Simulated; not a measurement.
# Relaxing Rh₃O

All numbers below come from an electronic-structure code, DFT PBE, scalar-relativistic, plane waves, PAW. Cutoff 420 eV, Γ-centred k mesh, Gaussian smearing, no spin polarisation in the final step.

The start puts Rh₃O on the Na3As structure type (P6_3/mmc, No. 194), with O in place of As, Rh in place of Na, at a guessed volume.

```yaml
crystal:
  lattice:
    - [4.12974, 0.00000, 0.00000]
    - [-2.06487, 3.57646, 0.00000]
    - [0.00000, 0.00000, 7.21476]
  atoms:
    - { symbol: Rh, position: [0.00000, 0.00000, 0.25000] }
    - { symbol: Rh, position: [0.00000, 0.00000, 0.75000] }
    - { symbol: Rh, position: [0.33333, 0.66667, 0.58330] }
    - { symbol: Rh, position: [0.66667, 0.33333, 0.08330] }
    - { symbol: Rh, position: [0.33333, 0.66667, 0.91670] }
    - { symbol: Rh, position: [0.66667, 0.33333, 0.41670] }
    - { symbol: O, position: [0.33333, 0.66667, 0.25000] }
    - { symbol: O, position: [0.66667, 0.33333, 0.75000] }
```

Steps on the 6×6×4 mesh (8 atoms). 6 of 6 steps are shown, and the free energy counts from the last. Trial steps that were taken back and renewals of the plane-wave basis can be among the rows.

```csv
step,ΔF (meV/atom),V (Å³/atom),P (GPa),largest force component (eV/Å)
1,138.6,13.32,-2.62,1.902
2,66.5,12.82,2.47,1.632
3,25.9,12.66,8.18,1.174
4,10.0,13.31,-5.54,0.222
5,-0.3,12.96,0.21,0.039
6,0.0,12.96,0.19,0.038
```

A final relaxation ran on a 12×12×6 mesh. The relaxed crystal, P6_3/mmc (No. 194):

```cif
data_structure
_symmetry_space_group_name_H-M 'P6_3/mmc'
_symmetry_Int_Tables_number 194
_cell_length_a 4.1757
_cell_length_b 4.1757
_cell_length_c 6.8654
_cell_angle_alpha 90.000
_cell_angle_beta 90.000
_cell_angle_gamma 120.000
_cell_volume 103.67
loop_
_atom_site_label
_atom_site_type_symbol
_atom_site_symmetry_multiplicity
_atom_site_Wyckoff_symbol
_atom_site_fract_x
_atom_site_fract_y
_atom_site_fract_z
_atom_site_occupancy
Rh1 Rh 2 b 0.00000 0.00000 0.25000 1
Rh2 Rh 4 f 0.33333 0.66667 0.55354 1
O1 O 2 c 0.33333 0.66667 0.25000 1
```

```json
{"Volume per atom": "12.96 Å³", "Density": "10.40 g/cm³", "Energy over the elements": "0.48 eV/atom", "Gap on the 12×12×6 mesh": "0 eV (a metal)"}
```

The zero of energy is the elements' standard structures at the same level (O₂ as a molecule); no fitted shifts are applied.

The final run used a 12×12×6 mesh on its 8-atom cell and 0.10 eV smearing. The k mesh leaves about 4 meV/atom of noise in metals.

Symmetry constrained the relaxation, so the result can be a saddle point.

Cost: 3 runs of about 6.6 core-minutes in all, on AMD EPYC 7R43 (Zen 3) (shared hosts).